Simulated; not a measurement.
Charge transition levels of H started on an O site next to a Si vacancy in α-quartz SiO2

Supercell of 71 atoms (a = 9.902 Å, b = 9.902 Å, c = 10.886 Å, α = 90.00°, β = 90.00°, γ = 120.00°), the single k point (¼, ¼, ¼) without its symmetry partners, the program with PAW and plane waves, without spin–orbit coupling. Each charge state was relaxed with PBEsol; other functionals are single points on PBEsol atoms; where several starts ran, each row takes the lowest. The valence top and gap of the host come from its small cell on a dense mesh, with the band extrema sought between the mesh points, lined up by the mean potential. Energies hold the monopole and alignment terms (assumed dielectric constant 4.5) and put the Fermi level at the host's valence top.

PBEsol (host gap 5.72 eV):

| charge | energy less that of q = +1 (eV) | moment (μB) | nearest atoms to the placed atom or the middle of the vacant sites (Å) |
| --- | --- | --- | --- |
| +1 | 0.000 | 2.0 | Si 1.48, O 2.51, O 2.54, O 2.57 |
| 0 | 1.580 | 3.0 | Si 1.47, O 2.47, O 2.53, O 2.54 |
| −1 | 2.494 | 0 (no spin) | Si 1.47, O 2.40, O 2.54, O 2.55 |
| −2 | 6.113 | 1.0 | Si 1.47, O 2.55, O 2.58, O 2.61 |

Question: Where do the PBEsol transition levels lie? A level (q/q′) is [E(q′) − E(q)]/(q − q′).

Answer: Among the charges computed, from the valence top: (+1/−1) at 1.25 eV; (−1/−2) at 3.62 eV. The state 0 is never the lowest among those computed.

HSE06 (host gap 7.67 eV):

```tsv
charge	energy less that of q = +1 (eV)	moment (μB)	nearest atoms to the placed atom or the middle of the vacant sites (Å)
+1	0.000	2.0	Si 1.48, O 2.51, O 2.54, O 2.57
0	2.557	1.0 (absolute 2.9)	Si 1.47, O 2.54, O 2.55, O 2.57
−1	4.866	0 (no spin)	Si 1.47, O 2.40, O 2.54, O 2.55
−2	10.004	1.0	Si 1.47, O 2.55, O 2.58, O 2.61
```

Question: Where do the HSE06 transition levels lie? A level (q/q′) is [E(q′) − E(q)]/(q − q′).

Answer: Among the charges computed, from the valence top: (+1/−1) at 2.43 eV; (−1/−2) at 5.14 eV. The state 0 is never the lowest among those computed.

Question: By HSE06 the formation energies against the elements at the valence top are 14.66 eV (q = +1), 17.21 eV (q = 0), 19.52 eV (q = −1), 24.66 eV (q = −2). Which of these states is stable with the Fermi level 1.92 eV above the valence top?

Answer: E(q) + q·E_F gives 16.58 eV (q = +1), 17.21 eV (q = 0), 17.60 eV (q = −1), 20.82 eV (q = −2), so q = +1 (charges beyond the list could lie lower).

Semilocal functionals tend to spread a hole or an electron that a hybrid traps, and a hybrid on PBEsol atoms lacks the distortion that traps it.

Each state relaxed from few starts and may have missed a lower structure; the structure can change with the charge, also beyond the atoms listed.

The alignment term reaches 0.38 eV here, and the levels are uncertain by a good part of that.

Hydrogen ends up as an ordinary Si–H bond, 1.47 to 1.48 Å long in every charge state, so it saturates the silicon left by the missing oxygen and takes little part in the charging. The electrons probably go instead into the 2p lone-pair states of the three oxygens left undercoordinated around the silicon vacancy. The neutral PBEsol moment of 3.0 μB fits one hole on each, and the HSE06 solution suggests the same three spins with one reversed.

Both functionals place (+1/−1) in the lower part of the gap and (−1/−2) above the middle. The wide range of −1 may reflect two holes paired in an O–O bond, whose antibonding orbital the next electron would have to fill, or simply repulsion between charged oxygens; the listed distances can't decide. The zero moment of −1 is imposed and doesn't show pairing. A spin-polarised solution could only lower that state, widening its range and strengthening the skipping of neutral. The −3 state, which would fill all three oxygen holes, remains untested.

Wall time of the runs, where recorded: PBEsol single point (5 runs, 2 to 72 atoms), 1.5 to 27 s each on 7 to 8 threads, plus one NVIDIA GB300 GPU for 3 of the runs; PBEsol relaxation (4 runs, 71 atoms), 8.8 to 63 s each on one NVIDIA GB200 or GB300 or H100 GPU, with 2 to 8 threads; HSE06 single point (9 runs, 2 to 72 atoms), 2.8 s to 23 min each on 2 to 8 threads, plus one NVIDIA GB200 or GB300 or H100 GPU for 6 of the runs. They ran on 2 to 8 threads of AMD EPYC 7R13 or Arm Neoverse V2 (where recorded), plus one NVIDIA GB200 or GB300 or H100 GPU for 13 of the runs. This isn't a like-for-like benchmark. Some machines were shared, and the program was a development build.
